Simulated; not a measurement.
Single point on Co₃N

Cell: artificial Co₃N in the Cu3Au structure, strained and with atoms displaced.

Theory: development build, DFT, PBE, all-electron full-potential LAPW, scalar-relativistic valence, Dirac core shells, point nucleus. Occupations are Fermi–Dirac at 0.15 eV on a coarse k-mesh, 2×2×2 (half-step shift); the results hold for that mesh. In metals such a mesh can move stress, forces and moments by their own size. No spin polarisation. So it leaves out the moments that atoms of Co often carry. Atoms are numbered as listed.

```
N Co
1.0
     3.37389    0.01240    0.01546
     0.01240    3.19713    0.02214
     0.01546    0.02214    3.13479
N Co
1 3
Cartesian
  2.1690 0.6173 2.4267
  2.0823 2.2268 4.0770
  3.7755 0.6417 4.0853
  3.8318 2.1923 2.4697
```

**Question.** What forces and pressure does this calculation give?

**Answer.** 
Forces in eV/Å:
```
N1    0.664  0.120 -0.790
Co2   0.687 -0.040 -0.102
Co3  -0.338 -0.548 -0.498
Co4  -1.013  0.468  1.390
```

Stress (GPa; xx, yy, zz, yz, xz, xy; compression positive): 25.86, 37.71, 38.93, -2.58, -1.78, -1.35.

* Pressure: 34.17 GPa
* Largest force: 1.783 eV/Å
